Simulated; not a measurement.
Level of theory: DFT PBE, scalar-relativistic, plane waves, PAW. Settings: cutoff 420 eV, Γ-centred meshes spaced at most about 0.3 Å⁻¹, and about 0.25 Å⁻¹ or finer for metals (2π included), Gaussian smearing. Spin is collinear.

Temperature and zero-point effects are left out.

Problem. Order these relaxed structures of YF4 by energy, lowest first, with the energy over the lowest of them.
1.
(parallel moments up to 0.4 μB)
```xyz
5
Lattice="3.8350 0.0000 0.0000 -1.9175 3.3212 0.0000 0.0000 0.0000 5.5193" Properties=species:S:1:pos:R:3 pbc="T T T"
Y     0.0000    0.0000    0.0000
F     0.0000    2.2141    4.9265
F     1.9175    1.1071    0.5928
F     0.0000    2.2141    1.7604
F     1.9175    1.1071    3.7589
```

2.
(parallel moments up to 0.3 μB)
```xyz
5
Lattice="-2.6330 2.6330 2.6330 2.6330 -2.6330 2.6330 2.6330 2.6330 -2.6330" Properties=species:S:1:pos:R:3 pbc="T T T"
Y     0.0000    0.0000    0.0000
F     1.3165    1.3165    1.3165
F    -1.3165    1.3165    1.3165
F     1.3165    1.3165   -1.3165
F     1.3165   -1.3165    1.3165
```

3.
(parallel moments up to 0.5 μB)
```xyz
5
Lattice="-2.1686 2.1686 4.6363 2.1686 -2.1686 4.6363 2.1686 2.1686 -4.6363" Properties=species:S:1:pos:R:3 pbc="T T T"
Y     0.0000    0.0000    0.0000
F     0.0000    2.1686    0.0000
F     2.1686    0.0000    0.0000
F     0.0000    0.0000    2.2422
F     0.0000    0.0000    7.0304
```

Solution. 2 (0 meV/atom), 3 (94 meV/atom), 1 (327 meV/atom). Forms: cell 2 Im-3m; cell 3 I4/mmm; cell 1 P-3m1. Counting F atoms around Y (those within 1.25 times the shortest such distance or 1.15 times the sum of covalent radii; a plus sign parts nearer from farther groups): cell 2 has Y 8; cell 3 has Y 6; cell 1 has Y 6+6. All come from invented guesses.

Weakly bound directions are ill-defined at this level, which has no dispersion term (I4/mmm, P-3m1), and this can change margins and order among such cells. The magnetic state reached may not be the lowest. Cells relaxed within their symmetry can be saddle points. Some structure types and database cells were kept out of the candidates from the start, so a known form may be missing.
